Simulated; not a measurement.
**In₂SiS₅ (C2) at 2 levels of theory**

One geometry, relaxed with PBE; plane waves with PAW potentials, scalar-relativistic. No spin polarisation. Gaps are the least over mesh and band path; pressure is positive in compression.

```cif
data_structure
_symmetry_space_group_name_H-M 'C2'
_symmetry_Int_Tables_number 5
_cell_length_a 11.4082
_cell_length_b 5.6875
_cell_length_c 8.2968
_cell_angle_alpha 90.000
_cell_angle_beta 126.937
_cell_angle_gamma 90.000
_cell_volume 430.29
loop_
_atom_site_label
_atom_site_type_symbol
_atom_site_symmetry_multiplicity
_atom_site_Wyckoff_symbol
_atom_site_fract_x
_atom_site_fract_y
_atom_site_fract_z
_atom_site_occupancy
In1 In 4 c 0.91323 0.49354 0.21320 1
Si1 Si 2 a 0.00000 0.97824 0.00000 1
S1 S 4 c 0.90782 0.79211 0.72993 1
S2 S 2 b 0.00000 0.24362 0.50000 1
S3 S 4 c 0.67808 0.72842 0.09427 1
```

```csv
level,cutoff (eV),k mesh,gap (eV),pressure (GPa)
PBE,420,6×6×4,1.47,0.0
```

**Question.** What comes out on the same cell with r2SCAN?

**Answer.**
```csv
level,cutoff (eV),k mesh,gap (eV),pressure (GPa)
r2SCAN,500,6×6×4,1.87,-1.8
```

The cell was found from a proposed guess, not taken from experiment.

Wall-clock times with 8 atoms in the input, where recorded: PBE cell relaxation (2 runs), 51 s to 5.8 min each; PBE single point, 6 min; r2SCAN single point, 10 min. They ran on one thread of Arm Neoverse V1. This isn't a like-for-like benchmark. The hosts were shared, and the program was a development build.
